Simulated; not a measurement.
Method: DFT PBE, scalar-relativistic, plane waves, PAW. Several structures of Hf3AlN4 were relaxed, and the powder pattern of one of them was computed from 10° to 70° in 2θ (λ = 1.5406 Å; lines under 1 % are left out).

Cu Kα1 powder pattern (kinematic, no thermal factors).
2θ (°) (relative intensity): 16.40 (11), 24.71 (6), 33.15 (24), 33.41 (19), 34.45 (12), 37.43 (100), 41.99 (6), 47.78 (26), 54.52 (4), 59.71 (20), 60.38 (2), 62.06 (23), 62.38 (2), 65.62 (2), 69.59 (4)

Task: Which structure gives it?
A.

```cif
data_structure
_symmetry_space_group_name_H-M 'P4/mmm'
_symmetry_Int_Tables_number 123
_cell_length_a 3.1711
_cell_length_b 3.1711
_cell_length_c 8.8744
_cell_angle_alpha 90.000
_cell_angle_beta 90.000
_cell_angle_gamma 90.000
_cell_volume 89.24
loop_
_atom_site_label
_atom_site_type_symbol
_atom_site_symmetry_multiplicity
_atom_site_Wyckoff_symbol
_atom_site_fract_x
_atom_site_fract_y
_atom_site_fract_z
_atom_site_occupancy
Hf1 Hf 2 g 0.00000 0.00000 0.75007 1
Hf2 Hf 1 d 0.50000 0.50000 0.50000 1
Al1 Al 1 c 0.50000 0.50000 0.00000 1
N1 N 1 a 0.00000 0.00000 0.00000 1
N2 N 2 h 0.50000 0.50000 0.22739 1
N3 N 1 b 0.00000 0.00000 0.50000 1
```

B.

```cif
data_structure
_symmetry_space_group_name_H-M 'P-6m2'
_symmetry_Int_Tables_number 187
_cell_length_a 3.0948
_cell_length_b 3.0948
_cell_length_c 10.7995
_cell_angle_alpha 90.000
_cell_angle_beta 90.000
_cell_angle_gamma 120.000
_cell_volume 89.58
loop_
_atom_site_label
_atom_site_type_symbol
_atom_site_symmetry_multiplicity
_atom_site_Wyckoff_symbol
_atom_site_fract_x
_atom_site_fract_y
_atom_site_fract_z
_atom_site_occupancy
Hf1 Hf 1 f 0.66667 0.33333 0.50000 1
Hf2 Hf 2 h 0.33333 0.66667 0.75338 1
Al1 Al 1 e 0.66667 0.33333 0.00000 1
N1 N 2 g 0.00000 0.00000 0.62668 1
N2 N 2 g 0.00000 0.00000 0.11542 1
```

C.

```cif
data_structure
_symmetry_space_group_name_H-M 'Cmmm'
_symmetry_Int_Tables_number 65
_cell_length_a 6.3565
_cell_length_b 8.9288
_cell_length_c 3.1185
_cell_angle_alpha 90.000
_cell_angle_beta 90.000
_cell_angle_gamma 90.000
_cell_volume 176.99
loop_
_atom_site_label
_atom_site_type_symbol
_atom_site_symmetry_multiplicity
_atom_site_Wyckoff_symbol
_atom_site_fract_x
_atom_site_fract_y
_atom_site_fract_z
_atom_site_occupancy
Hf1 Hf 2 a 0.00000 0.00000 0.00000 1
Hf2 Hf 4 f 0.25000 0.25000 0.50000 1
Al1 Al 2 b 0.50000 0.00000 0.00000 1
N1 N 4 i 0.50000 0.76293 0.00000 1
N2 N 4 h 0.72506 0.00000 0.50000 1
```

D.

```cif
data_structure
_symmetry_space_group_name_H-M 'Pm-3m'
_symmetry_Int_Tables_number 221
_cell_length_a 4.4984
_cell_length_b 4.4984
_cell_length_c 4.4984
_cell_angle_alpha 90.000
_cell_angle_beta 90.000
_cell_angle_gamma 90.000
_cell_volume 91.03
loop_
_atom_site_label
_atom_site_type_symbol
_atom_site_symmetry_multiplicity
_atom_site_Wyckoff_symbol
_atom_site_fract_x
_atom_site_fract_y
_atom_site_fract_z
_atom_site_occupancy
Hf1 Hf 3 c 0.50000 0.00000 0.50000 1
Al1 Al 1 a 0.00000 0.00000 0.00000 1
N1 N 1 b 0.50000 0.50000 0.50000 1
N2 N 3 d 0.00000 0.50000 0.00000 1
```

Result: B. Its strongest line, at 2θ = 37.43°, has d = λ/(2 sin θ) = 2.401 Å and is the (1 0 2) reflection of the conventional P-6m2 cell with a = 3.095 Å, c = 10.800 Å. The others have their strongest lines at 34.7° (A); 34.6° (C); 34.5° (D).

The cells needn't be stable.
